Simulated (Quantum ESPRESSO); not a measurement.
Crystal: W2C.

```
CELL_PARAMETERS angstrom
0.00000 3.60579 3.60579
3.60579 0.00000 3.60579
3.60579 3.60579 0.00000
ATOMIC_POSITIONS crystal
W 0.12500 0.12500 0.12500
W 0.62500 0.12500 0.12500
W 0.12500 0.12500 0.62500
W 0.12500 0.62500 0.12500
C 0.50000 0.50000 0.50000
C 0.75000 0.75000 0.75000
```

The cell was built by a generator and needn't be a form met in nature.

Base run:

| Item | Value |
| --- | --- |
| Program | Quantum ESPRESSO 7.5 |
| Functional | PBE |
| Potentials or basis | SSSP 1.3 efficiency PBE |
| Cutoff | 748 eV |
| Density cutoff | 5987 eV |
| k mesh | 7 × 7 × 7 |
| Occupations | fermi-dirac, width 0.05 eV |
| Spin | no spin polarisation |

Its results: band gap on the k mesh none (metal or under the smearing width); pressure 6.5 GPa.

Question: The run is repeated on the same cell with these changes: potentials or basis from SSSP 1.3 efficiency PBE to GBRV 1.5 PBEsol; cutoff from 748 eV to 612 eV; density cutoff from 5987 eV to 4898 eV; occupations from fermi-dirac, width 0.05 eV to fermi-dirac, width 0.1 eV. What comes out?

Answer: Band gap on the k mesh none (metal or under the smearing width); pressure 4.9 GPa.

Caveats: the potentials were made for another functional, which shifts forces and pressure (some runs).

Of two timed runs behind this (PBE single point; inputs of 6 atoms), the shorter took 74 s of wall time and the longer 1.7 min, on one thread of Intel Xeon Platinum 8488C (Sapphire Rapids). Launch command of the longer: `OMP_NUM_THREADS=1 pw.x -in pw.in > pw.out`. The hosts were shared, so the times are rough.
